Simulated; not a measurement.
**Sb3Se2 polymorphs, one row open**

Computed with an electronic-structure code, DFT PBE, scalar-relativistic, plane waves, PAW. All cells share a 420 eV cutoff and Γ-centred k meshes spaced about 0.3 Å⁻¹ or finer (0.25 for metals, 2π included). No spin polarisation.

These are static total energies at zero pressure. Rows are sorted by volume; energies count from the lowest form computed. Coordination counts Se atoms around Sb (those within 1.25 times the shortest such distance or 1.15 times the sum of covalent radii, 1.27 where that leaves under three; a plus sign parts nearer from farther groups; the shortest distance is added where it exceeds 1.18 times the sum of covalent radii; a slash parts the counts of unlike sites).

```
row                         form    source  atoms         coordination  V (Å³/atom)  gap on mesh (eV)  ΔE (meV/atom)
  1                         R-3m  invented     10    Sb 3/3 from 3.1 Å         27.3                 0            133
  2                         R-3m  invented      5    Sb 3/6 from 4.2 Å         27.6                 0              ?
  3  anti-tetradymite type, R-3m  invented      5    Sb 3 from 3.3 Å/6         28.6                 0              0
  4                        P-3m1  invented      5  Sb 3+1 from 3.5 Å/6         29.0                 0             25
  5                         P4mm  invented      5               Sb 2/4         35.5                 0            174
```

The cell of row 2:

```
Sb Se
1.0
     2.11160    1.21913    8.93191
    -2.11160    1.21913    8.93191
     0.00000   -2.43826    8.93191
Sb Se
3 2
Direct
  0.40371 0.40371 0.40371
  0.59629 0.59629 0.59629
  0.00000 0.00000 0.00000
  0.79543 0.79543 0.79543
  0.20457 0.20457 0.20457
```

Question: Estimate the missing energy, and say where the row ranks.

Answer: 100 meV/atom, which puts it above row 4 and below row 1. Counting Se atoms around Sb, row 2 has Sb 3/6 from 4.2 Å and the lowest form (row 3) has Sb 3 from 3.3 Å/6. The lowest form (row 3) holds Sb–Sb nets (shortest 2.90 Å); in row 2 the shortest Sb–Sb distance is 3.08 Å, near bonding range too.

An observed structure of this formula, if there is one, may be missing.

These runs have no spin–orbit coupling, which can matter for Sb. In R-3m at 28.6 Å³/atom, P-3m1, R-3m at 27.6 Å³/atom, P4mm an odd number of electrons in the primitive cell allows no gap without spin; a larger cell or a magnetic state could open one. Cells relaxed within their symmetry can be saddle points. Some types were kept out of the candidates beforehand, so the set may lack a known form.

At 100 meV/atom, row 2 lies well above the anti-tetradymite form despite its smaller volume, so dense packing alone does not set the order. Its cell is a stack of Se–Sb–Sb–Sb–Se slabs. The central Sb has only Sb neighbours within bonding range, as the Se atoms at 4.2 Å are not bonded to it, and Se faces Se across the gap between slabs. Row 3 instead combines an Sb site surrounded by six Se with Sb–Sb nets whose shortest contacts are 2.90 Å.

This separation probably suits antimony better: the nets can form three short, directional p bonds per atom, much as in the element, while the other Sb gains polar bonds to the more electronegative Se. In row 2 the central Sb must spread its bonding over six longer Sb–Sb contacts. The ranking concerns polymorphs of one composition only, and does not show that any of them would survive against separation into Sb and Sb2Se3.

Run times: 10 of the runs behind this (PBE cell relaxation; inputs of 5 to 10 atoms) took 17 s to 14 min of wall time each (median 96 s), on one thread of Intel Xeon 6975P-C (Granite Rapids). Launch command: `dft run input.yaml --threads 1 --pin off --max-ram 2560MiB --backend cpu --events-out ev --progress --plain --runs-dir out`. The hosts were shared, so the times are rough. The program was a development build.
